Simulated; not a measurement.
# CrN (Pm-3m): notebook

The runs below take CrN through single point, with PBE.

All numbers are computed with an electronic-structure code; they aren't measurements. Logs are shortened: lines on timing, memory, paths and dates and some standing lists are left out, and cuts for length are marked.

## (1) Starting point

It takes space group Pm-3m (No. 221, cubic). The conventional cell has a = 2.606 Å, b = 2.606 Å, c = 2.606 Å, α = 90.00°, β = 90.00°, γ = 90.00°. Cr (site symmetry m-3m) is surrounded by 8 N at 2.26 Å. N (site symmetry m-3m) has 8 Cr at 2.26 Å as nearest neighbours.

The cell comes from a database or a generator and needn't be the stable form of this composition.

## (2) Single point, PBE, collinear spin, ferromagnetic start

input.yaml reads:

```yaml
crystal:
  lattice:
    - [2.60647773, 0.0, 0.0]
    - [0.0, 2.60647773, 0.0]
    - [0.0, 0.0, 2.60647773]
  atoms:
    - { symbol: Cr, position: [0.0, 0.0, 0.0], spin: 1.5 }
    - { symbol: "N", position: [0.5, 0.5, 0.5] }
hamiltonian:
  xc: pbe
  pseudopotentials: { kind: paw }
magnetization:
  spin_polarized: true
  initial_magnetization: 1.5
  spin_locking: { lock_magnetization: hard }
kpoints:
  mp_grid: { grid: [9, 9, 9] }
scf:
  occupations: { method: fermi_dirac, width: 0.05 }
  lower_state_search: "off"
output:
  forces: true
  stress: true
  eigenvalues: true
```

Potentials or basis: built-in PAW.

On the command line:

```console
$ dft run input.yaml --threads 2 --pin off --max-ram 5632MiB --backend cpu --events-out ev --progress --plain --runs-dir out
```

Standard output:

```text
Warning: output.stress: scf.convergence.dr2_threshold = 1e-7 eV (the SCF's general default) is looser than the 2e-10 eV advised for a printed stress (1e-10 eV for each atom of the cell: 2). What an SCF threshold leaves in a stress goes as its square root, and in the free energy as the threshold itself, and one threshold admits the most on a small cell: of the crystals measured, under no hybrid functional and no lock of the moments, on runs that ended without the residual-converged pass, on stresses that held no estimate of that error, the worst erred by over 100 MPa in a component at 1e-7 eV an atom and by under 5 at 1e-10. Set scf.convergence.dr2_threshold to 2e-10 eV or tighter. The threshold is an SCF's pass mark: one that does not reach it within its budget of iterations ends unconverged, or closes short of it on a stop that the run arms, and scf.convergence.dr2_threshold's page says what that costs each kind of run
Warning: RAYON_NUM_THREADS=2 ignored (pool sized by the plan → 2); use --threads N
Engine: dft, aarch64-unknown-linux-gnu
Pseudopotentials: kind: paw
Pseudopotential: Cr, paw, valence charge 14, recommended cutoff 420 eV (normal), Cr.paw
Pseudopotential: N, paw, valence charge 5, recommended cutoff 420 eV (normal), N.paw
Functional definition: PBE
  parameter kappa = 0.804
  parameter beta = 0.06672455060314922
  exchange = pbe_x(kappa = kappa, mu = beta*pi^2/3)
  correlation = pbe_c(beta = beta)
Crystal: 2 atoms, lattice volume = 17.708 Å³
Basis set: ecut = 420 eV, 341 PW (Γ), exchange–correlation on 36×36×36 points (8 copies of the dense FFT grid, shifted against one another)
Bands: 15, of which v1, the nominal top of the filled ones, is band 10 counted from 1 (9 counted from 0)
Symmetry: 48 space group operations
Space group: Pm-3m (ITA 221), of the structure as read, at distance tolerance 2.6e-5 Å
Magnetic group: BNS 221.92 (UNI 1594), of the structure as read, at distance tolerance 2.6e-5 Å
k-points: 35 of 729
Non-local potential: Cr, projectors of the file, l = 0: 3, l = 1: 2, l = 2: 3, l = 3: 1
Non-local potential: N, projectors of the file, l = 0: 2, l = 1: 2, l = 2: 1
PAW form: soft (Blöchl's): semilocal exchange-correlation on the pseudo side does not see the compensation charge
PAW one-centre angular grid: Cr, 590 points (default); XC on 64 Gauss nodes
PAW one-centre angular grid: N, 110 points (default); XC on 64 Gauss nodes
Initial density: superposition of atomic densities (chi_scale 0.1, normalization cell, long waves kept (reshape's long-wave potential 0.00 eV rms))
Starting moments: Σ|m| = 1.5 μB on 1 of 2 sites
Initial wavefunctions: pseudopotential atomic-orbital guess
Functional: x = pbe(κ = 0.804, μ = 0.2195149727645171), c = pbe(β = 0.06672455060314922)
SCF iter   1: F=—  HF=-3761.862749 eV  |F-HF|=—  |Δ(HF+E_count)|=         —  Δρ=8.69e-2 (↑8.69e-2 ↓7.67e-2)  dr2=5.20e0  dr2_m=3.88e-2  M=1.500 μB ∫|m|=1.571 μB  β_m=0.30  ethr=3.10e-3  ⟨swp⟩=3.2  Hψ=4273  notcnv=0
preconditioner: auto → none  [metal: Δε(μ)=0.028 eV  Ē_g=10.810 eV  σ=0.050 eV  W_gap=0.14  n_scr=6 (ndim 8)  ℏωp=29.3 eV  f_vac=0.000  D(μ)=1.27/eV (n_scr^D=18)  sad-step TF]
SCF iter   2: F=—  HF=-3761.156055 eV  |F-HF|=—  |Δ(HF+E_count)|=   7.07e-1  Δρ=2.92e-2 (↑2.12e-2 ↓2.92e-2)  dr2=2.88e-1  dr2_m=1.99e-2  M=1.500 μB ∫|m|=1.678 μB  β_m=0.33  ethr=3.10e-3  ⟨swp⟩=2.9  Hψ=2492  notcnv=0  defer=50
SCF iter   3: F=—  HF=-3761.133468 eV  |F-HF|=—  |Δ(HF+E_count)|=   2.26e-2  Δρ=1.69e-2 (↑1.49e-2 ↓1.69e-2)  dr2=4.70e-2  dr2_m=1.67e-2  M=1.500 μB ∫|m|=1.741 μB  β_m=0.58  ethr=1.52e-3  ⟨swp⟩=2.0  Hψ=1726  notcnv=0  defer=49
SCF iter   4: F=—  HF=-3761.145694 eV  |F-HF|=—  |Δ(HF+E_count)|=   1.22e-2  Δρ=7.38e-3 (↑7.38e-3 ↓4.90e-3)  dr2=1.79e-3  dr2_m=5.81e-3  M=1.500 μB ∫|m|=1.854 μB  β_m=0.67  ethr=2.48e-4  ⟨swp⟩=2.8  Hψ=1913  notcnv=0  defer=49
SCF iter   5: F=—  HF=-3761.150558 eV  |F-HF|=—  |Δ(HF+E_count)|=   4.86e-3  Δρ=4.78e-3 (↑4.78e-3 ↓3.12e-3)  dr2=1.24e-3  dr2_m=2.27e-3  M=1.500 μB ∫|m|=1.910 μB  β_m=0.84  ethr=9.40e-6  ⟨swp⟩=2.2  Hψ=1835  notcnv=0  defer=49
SCF iter   6: F=—  HF=-3761.151933 eV  |F-HF|=—  |Δ(HF+E_count)|=   1.38e-3  Δρ=4.57e-4 (↑2.04e-4 ↓4.57e-4)  dr2=5.75e-5  dr2_m=8.67e-6  M=1.500 μB ∫|m|=1.972 μB  β_m=0.92  ethr=6.55e-6  ⟨swp⟩=2.3  Hψ=1872  notcnv=0  defer=49
SCF iter   7: F=—  HF=-3761.152006 eV  |F-HF|=—  |Δ(HF+E_count)|=   7.29e-5  Δρ=5.80e-4 (↑5.80e-4 ↓5.45e-4)  dr2=2.49e-4  dr2_m=1.23e-6  M=1.500 μB ∫|m|=1.966 μB  β_m=0.92  ethr=3.02e-7  ⟨swp⟩=2.1  Hψ=1591  notcnv=0  defer=49
SCF iter   8: F=—  HF=-3761.151977 eV  |F-HF|=—  |Δ(HF+E_count)|=   2.95e-5  Δρ=1.63e-4 (↑1.63e-4 ↓8.02e-5)  dr2=1.18e-5  dr2_m=2.82e-7  M=1.500 μB ∫|m|=1.968 μB  β_m=0.81  ethr=3.02e-7  ⟨swp⟩=2.5  Hψ=1479  notcnv=0  defer=49
SCF iter   9: F=—  HF=-3761.151976 eV  |F-HF|=—  |Δ(HF+E_count)|=   1.38e-6  Δρ=1.58e-5 (↑1.58e-5 ↓9.02e-6)  dr2=1.09e-7  dr2_m=3.65e-9  M=1.500 μB ∫|m|=1.968 μB  β_m=0.90  ethr=6.21e-8  ⟨swp⟩=1.0  Hψ=1017  notcnv=0  defer=49
SCF iter  10: F=-3761.151976 eV  HF=-3761.151976 eV  |F-HF|=1.01e-10  |Δ(HF+E_count)|=   3.65e-9  Δρ=1.57e-6 (↑6.51e-7 ↓1.57e-6)  dr2=2.14e-10  dr2_m=1.76e-10  M=1.500 μB ∫|m|=1.968 μB  ethr=5.26e-10  ⟨swp⟩=5.3  Hψ=3264  notcnv=0
SCF 1 converged in 10 iterations: F = -3761.151976 eV  dr2 = 2.14e-10
SCF converged after 10 iterations
Stability checked in part: among states of this total moment the steps that led to this state did not find it unstable. No probe was made; neither looks for a lower state of another moment (fixed_total_moment; see scf.lower_state_search)
Magnetization: 1.5000 μB (10.2500 up, 8.7500 down)
Absolute magnetization: 1.9683 μB (∫|ρ↑−ρ↓|, with the PAW one-centre terms)
Spin contamination: 0.0672 ħ² per cell (⟨S²⟩ above its minimum at these occupations)
Per-site moments (μB) at R_I (Å): [(1.5330322276614103, 0.9311263205385888), (-0.22810674288800792, 0.9311263205385888)]
Free energy (F): -3761.151976 eV
Harris-Foulkes:  -3761.151976 eV  (|F-HF|=1.01e-10)
Internal energy: -3761.142306 eV  (E = F + TS)
E sigma→0 (E₀):  -3761.147141 eV
Entropy (-TS):   -0.009670 eV (-4.835 meV/atom)
Fermi energy:    16.861927 (↑ 17.096685, ↓ 16.627169) eV
--- Per-component energies (eV) ---
  E_band       = -140.540470
  E_kinetic    = 469.245388
  E_local      = -1362.010715  (includes V_loc(G=0)·N_el)
  E_nonlocal   = 125.503509
  E_hartree    = 568.919940
  E_xc         = -198.637104
  E_vxc        = -253.116979  (∫ρ·V_xc dr)
  E_paw        = -1321.971786  (= ΣΔE_a)
  E_vpaw       = -258.002299  (= ΣTr[D̂ρ^β])
  E_aug_tail   = 0.000535  (compensation charges beyond the density's cutoff)
  E_ewald      = -2042.192072
  E_smearing   = -0.009670  (= −TS)
  E_closure    = 0.000000  (closes the sum)
  Σ components = -3761.151976   (vs F -3761.151976, Δ=0.00e0)
--- Forces (eV/Å), atoms counted from 1 ---
  atom   1  Cr    -0.00000000     0.00000000     0.00000000
  atom   2  N     -0.00000000     0.00000000     0.00000000
  max |Σ_I F_I| component: 2.24e-30 eV/Å
--- Stress (GPa, compression-positive) ---
      -22.197943      -0.000000       0.000000
       -0.000000     -22.197943       0.000000
        0.000000       0.000000     -22.197943
  P = ⅓ Tr σ = -22.1979 GPa (-221.979 kbar)
--- Band table (eV; the first three rows and the last of 70) ---
  k-point 0 ↑: bands = ["-55.9020", "-27.0390", "-27.0390", "-27.0390", "-0.0947", "13.5399", "13.5399", "16.0642", "16.0642", "16.0642", "17.1129", "17.1129", "17.1129", "22.5459", "32.9047"]
  k-point 1 ↑: bands = ["-55.8963", "-27.0868", "-27.0347", "-27.0347", "0.1042", "13.1573", "13.6097", "15.4857", "15.4857", "15.9001", "17.1304", "17.7402", "17.7402", "23.1449", "32.7365"]
  k-point 2 ↑: bands = ["-55.8819", "-27.2068", "-27.0238", "-27.0238", "0.6602", "11.7693", "13.7918", "14.7067", "14.7067", "16.3070", "17.1752", "18.6636", "18.6636", "24.2784", "32.2763"]
  k-point 34 ↓: bands = ["-53.9851", "-25.5838", "-25.5816", "-25.5816", "4.2374", "10.4094", "10.4094", "10.7224", "19.4722", "19.4722", "20.5482", "21.1357", "21.1357", "25.5785", "25.8250"]
```

Run time: 1.4 s. Hardware: 2 threads of Arm Neoverse N1, shared host; peak memory 0.26 GiB.

What came out:

```
Free energy     : -3761.1520 eV
Pressure        : -22.2 GPa
Net moment      : 1.50 μB per cell
Absolute moment : 1.97 μB per cell
Site moments    : Cr +1.53; N -0.23 μB
```

Caveat: the pressure holds a Pulay correction of +0.5 GPa for the finite cutoff; the total moment is fixed, so each spin has its own Fermi level; a cell with one magnetic atom can't hold antiferromagnetic order, which such compounds often take; the thresholds are loose for stress.

## (3) Single point, PBE, collinear spin, ferromagnetic start

Changes to input.yaml since step 2:

```diff
@@ -6,3 +6,3 @@
   atoms:
-    - { symbol: Cr, position: [0.0, 0.0, 0.0], spin: 1.5 }
+    - { symbol: Cr, position: [0.0, 0.0, 0.0], spin: 2.2 }
     - { symbol: "N", position: [0.5, 0.5, 0.5] }
@@ -13,3 +13,3 @@
   spin_polarized: true
-  initial_magnetization: 1.5
+  initial_magnetization: 2.2
   spin_locking: { lock_magnetization: hard }
```

Potentials or basis: built-in PAW.

On the command line:

```console
$ dft run input.yaml --threads 2 --pin off --max-ram 5632MiB --backend cpu --events-out ev --progress --plain --runs-dir out
```

Wall time 1.5 s (2 threads of Arm Neoverse N1, shared host); peak memory 0.26 GiB.

It converged, with:

* Free energy: -3760.8696 eV
* Pressure: -9.6 GPa
* Net moment: 2.20 μB per cell
* Absolute moment: 2.63 μB per cell
* Site moments: Cr +2.10; N -0.21 μB

Caveat: the pressure holds a Pulay correction of +0.5 GPa for the finite cutoff; the total moment is fixed, so each spin has its own Fermi level; a cell with one magnetic atom can't hold antiferromagnetic order, which such compounds often take; the thresholds are loose for stress.

## (4) Single point, PBE, collinear spin, ferromagnetic start

Changes to input.yaml since step 3:

```diff
@@ -6,3 +6,3 @@
   atoms:
-    - { symbol: Cr, position: [0.0, 0.0, 0.0], spin: 2.2 }
+    - { symbol: Cr, position: [0.0, 0.0, 0.0], spin: 3.0 }
     - { symbol: "N", position: [0.5, 0.5, 0.5] }
@@ -13,3 +13,3 @@
   spin_polarized: true
-  initial_magnetization: 2.2
+  initial_magnetization: 3.0
   spin_locking: { lock_magnetization: hard }
```

On the command line:

```console
$ dft run input.yaml --threads 2 --pin off --max-ram 5632MiB --backend cpu --events-out ev --progress --plain --runs-dir out
```

Wall time 1.6 s (2 threads of Arm Neoverse N1, shared host); peak memory 0.26 GiB.

It converged, with:

```
Free energy     : -3760.4663 eV
Pressure        : 9.5 GPa
Net moment      : 3.00 μB per cell
Absolute moment : 3.42 μB per cell
Site moments    : Cr +2.76; N -0.20 μB
```

Caveat: the pressure holds a Pulay correction of +0.5 GPa for the finite cutoff; the total moment is fixed, so each spin has its own Fermi level; a cell with one magnetic atom can't hold antiferromagnetic order, which such compounds often take; the thresholds are loose for stress.

## (5) Single point, PBE, collinear spin, ferromagnetic start

Changes to input.yaml since step 4:

```diff
@@ -6,3 +6,3 @@
   atoms:
-    - { symbol: Cr, position: [0.0, 0.0, 0.0], spin: 3.0 }
+    - { symbol: Cr, position: [0.0, 0.0, 0.0], spin: 3.8 }
     - { symbol: "N", position: [0.5, 0.5, 0.5] }
@@ -13,3 +13,3 @@
   spin_polarized: true
-  initial_magnetization: 3.0
+  initial_magnetization: 3.8
   spin_locking: { lock_magnetization: hard }
@@ -24 +24,5 @@
   eigenvalues: true
+  write_density: true
+  write_potential: true
+  elf: true
+  volumetric_format: npy
```

On the command line:

```console
$ dft run input.yaml --threads 2 --pin off --max-ram 5632MiB --backend cpu --events-out ev --progress --plain --runs-dir out
```

Run time: 1.9 s. Hardware: 2 threads of Arm Neoverse N1, shared host; peak memory 0.27 GiB.

The run converged. Its results:

* Free energy: -3759.6020 eV
* Pressure: 25.4 GPa
* Net moment: 3.80 μB per cell
* Absolute moment: 3.80 μB per cell
* Site moments: Cr +3.04; N +0.24 μB

Caveat: the pressure holds a Pulay correction of +0.5 GPa for the finite cutoff; the total moment is fixed, so each spin has its own Fermi level; a cell with one magnetic atom can't hold antiferromagnetic order, which such compounds often take; the thresholds are loose for stress.

## (6) The runs side by side

| fixed moment (μB) | pressure (GPa) | moment (μB) |
| --- | --- | --- |
| 1.5 | -22.2 | 1.50 |
| 2.2 | -9.6 | 2.20 |
| 3.0 | 9.5 | 3.00 |
| 3.8 | 25.4 | 3.80 |

Alike in all rows: task single point; level PBE; potentials or basis built-in PAW; spin collinear, ferromagnetic start; cell as given; k mesh 9 × 9 × 9; cutoff (eV) 420; smearing fermi-dirac 0.05 eV.

Caveats: the total moment is fixed, so each spin has its own Fermi level; a cell with one magnetic atom can't hold antiferromagnetic order, which such compounds often take; the thresholds are loose for stress.

Total energies depend on the potentials used, so only differences within one code and one set of settings carry meaning.
